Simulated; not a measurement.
Method: DFT PBE, scalar-relativistic, plane waves, PAW. All cells share a 420 eV cutoff and Γ-centred k meshes spaced at most about 0.3 Å⁻¹ (about 0.25 or finer for metals, 2π included). No spin polarisation.

These are static total energies at zero pressure.

Question: Order these relaxed structures of HfBi3O by energy, lowest first, with the energy over the lowest of them.
A.

Space group P6/mmm (No. 191). a = 6.531 Å, b = 6.531 Å, c = 3.868 Å, α = 90.00°, β = 90.00°, γ = 120.00°
| atom | site | symmetry | x | y | z |
| --- | --- | --- | --- | --- | --- |
| Hf | 1a | 6/mmm | 0.0000 | 0.0000 | 0.0000 |
| Bi | 3g | mmm | 0.5000 | 0.0000 | 0.5000 |
| O | 1b | 6/mmm | 0.0000 | 0.0000 | 0.5000 |

B.

Space group Pm-3m (No. 221). a = 4.916 Å, b = 4.916 Å, c = 4.916 Å, α = 90.00°, β = 90.00°, γ = 90.00°
| atom | site | symmetry | x | y | z |
| --- | --- | --- | --- | --- | --- |
| Hf | 1a | m-3m | 0.0000 | 0.0000 | 0.0000 |
| Bi | 3c | 4/mm.m | 0.5000 | 0.0000 | 0.5000 |
| O | 1b | m-3m | 0.5000 | 0.5000 | 0.5000 |

C.

Space group P4/mmm (No. 123). a = 5.562 Å, b = 5.562 Å, c = 5.651 Å, α = 90.00°, β = 90.00°, γ = 90.00°
```csv
atom,site,symmetry,x,y,z
Hf,1d,4/mmm,0.5000,0.5000,0.5000
Bi,1c,4/mmm,0.5000,0.5000,0.0000
Bi,2e,mmm.,0.5000,0.0000,0.5000
O,1b,4/mmm,0.0000,0.0000,0.5000
```

Answer: A (0 meV/atom), B (360 meV/atom), C (700 meV/atom). Forms: A P6/mmm; B antiperovskite type, Pm-3m; C P4/mmm. Counting Bi or Hf atoms around O (for each partner element, those within 1.25 times its shortest distance or 1.15 times the sum of covalent radii, where it is the nearest in units of that sum or under 1.3; the shortest distance is added where it exceeds 1.18 times the sum of covalent radii): A has O 2; B has O 6; C has O 4 from 2.8 Å. All come from invented guesses. The lowest form computed isn't among them: it has space group P6/mmm (No. 191), 29.4 Å³/atom and lies 232 meV/atom below the best shown.

Spin–orbit coupling, which can matter for Bi and Hf, is left out. A magnetic state wasn't ruled out in cells without spin, among them P6/mmm, Pm-3m, P4/mmm. Cells relaxed within their symmetry can be saddle points. Some types were kept out of the candidates beforehand, so the set may lack a known form.
